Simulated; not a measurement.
A sheet of SnGeH2 under strain

A free-standing layer, 4 atoms in a cell of 4.366 × 4.366 Å at 120° (chair type), 4.07 Å between its outer nuclei, built from a prototype, its stability not tested in these runs. The program: PBE+D3(BJ), PAW, 420 eV, 9×9×1 mesh. It is strained by x per cent equally along both axes, atoms relaxed; y is the tensile stress along x per length. The small cell can't ripple, as a free sheet would under compression.

| x (%) | y (N/m) |
| --- | --- |
| -4.0 | -2.23 |
| -2.0 | -1.04 |
| 0.0 | -0.01 |
| 2.0 | 0.85 |
| 4.0 | 1.55 |
| 7.0 | ? |

Problem. Fit y = c1 x + c2 x² to the other rows, give the stiffness, and predict the missing row.

Solution. Least squares on the rows shown. y = 0.4725 x − 0.02140 x². The stiffness C11 + C12 is 100 c1 = 47 N/m, and the parabola would peak at x = 11 %, far outside the rows, so that is no strength. At x = 7.0 the fit asked for gives 2.26 N/m. The run gave 2.19 N/m, so the fit is 0.07 N/m too high, a small miss on the scale of the series. The form still works here, 38 % of the fitted range beyond its end. Note that the gap is closed there and open in the run one row up.

Wall time of the runs with 4 atoms in the input, where recorded: PBE+D3(BJ) cell relaxation, 53 s; PBE+D3(BJ) relaxation (5 runs), 68 to 89 s each. They ran on one thread (processor not recorded). This isn't a like-for-like benchmark. The program was a development build.
